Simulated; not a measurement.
# Hf: the change of pressure and energy above lowest point with volume per atom

Results calculated with a development build, not measured. Equation of state of a cubic crystal from periodic Kohn-Sham density functional theory without spin; pressure of the converged LAPW basis.

Cell of the first row (space group Fm-3m, No. 225):
```
Hf
1.0
      0.0000     2.1814     2.1814
      2.1814     0.0000     2.1814
      2.1814     2.1814     0.0000
Hf
1
Direct
  0.00000 0.00000 0.00000
```

Settings of every row: formula Hf; structure type fcc; functional r2SCAN; spin treatment none; k mesh 13x13x13; occupation method fermi-dirac; occupation width 0.1 eV; datasets all-electron LAPW; dirac shells Hf 4p, Hf 4d; dirac inner shells yes; nucleus point.

Limits: a cubic model structure, not a phase known at ambient conditions; no spin-orbit coupling, which can matter with elements this heavy.

| row | volume per atom (Å³) | pressure (GPa) | energy above lowest point (meV/atom) |
| --- | --- | --- | --- |
| 1 | 20.761 | 9.196 | 44.56 |
| 2 | 21.438 | 5.169 | 14.42 |
| 3 | 22.115 | ? | ? |
| 4 | 22.792 | -1.475 | 0 |
| 5 | 23.469 | -4.232 | 12.17 |

Question: what pressure and energy above lowest point should row 3 give?

Worked fit of pressure. Take u = (V_r/V)^(2/3) − 1 with V_r = 22.115 Å³ an atom, which is twice the finite (Eulerian) strain; such expansions in the strain, on which the Birch-Murnaghan equation of state is built, carry the rest volume and the bulk modulus. The shown rows have u = 0.04302, 0.02094, -0.0199, -0.03884. Least squares give pressure = 1.6364 + 162.696 × u + 301.21 × u² GPa; a straight line predicts inner rows, each left out in turn, worse (root mean square 0.29 against 0.017 GPa). The rows lie off it by 0.003, -0.006, 0.007, -0.004 (root mean square 0.0052 GPa). The pressure vanishes at u = -0.0103, or V = 22.46 Å³ an atom, and there the bulk modulus at fixed shape and fractions is B = −V dP/dV = (2/3)(1 + u) dP/du = 103 GPa. The withheld row has u = 0, so the fit gives 1.6364 + 162.696 × (0) + 301.21 × (0)² = 1.636 GPa.

The calculation gave 1.637 GPa. The fit lies 0.001 GPa (0.0074 % of the column's range) below it, one unit of the last digit.

Worked fit of energy above lowest point. Take u = (V_r/V)^(2/3) − 1 with V_r = 22.115 Å³ an atom, which is twice the finite (Eulerian) strain; such expansions in the strain, on which the Birch-Murnaghan equation of state is built, carry the rest volume and the bulk modulus. The shown rows have u = 0.04302, 0.02094, -0.0199, -0.03884. Least squares give energy above lowest point = 0.23 + 329.13 × u + 16337.1 × u² meV/atom; a straight line predicts inner rows, each left out in turn, worse (root mean square 16 against 0.36 meV/atom). The rows lie off it by -0.06, 0.13, -0.15, 0.08 (root mean square 0.11 meV/atom). Its lowest point lies at u = -0.0101, or V = 22.45 Å³ an atom, and the curvature there gives the bulk modulus at fixed shape and fractions, B = (4/9)(1 + u)² E″(u)/V = 102 GPa. The withheld row has u = 0, so the fit gives 0.23 + 329.13 × (0) + 16337.1 × (0)² = 0.23 meV/atom.

The calculation gave 0.2 meV/atom. The fit lies 0.03 meV/atom (15 % of the value, 0.067 % of the column's range) above it; its largest miss of a shown row is 0.15 meV/atom.
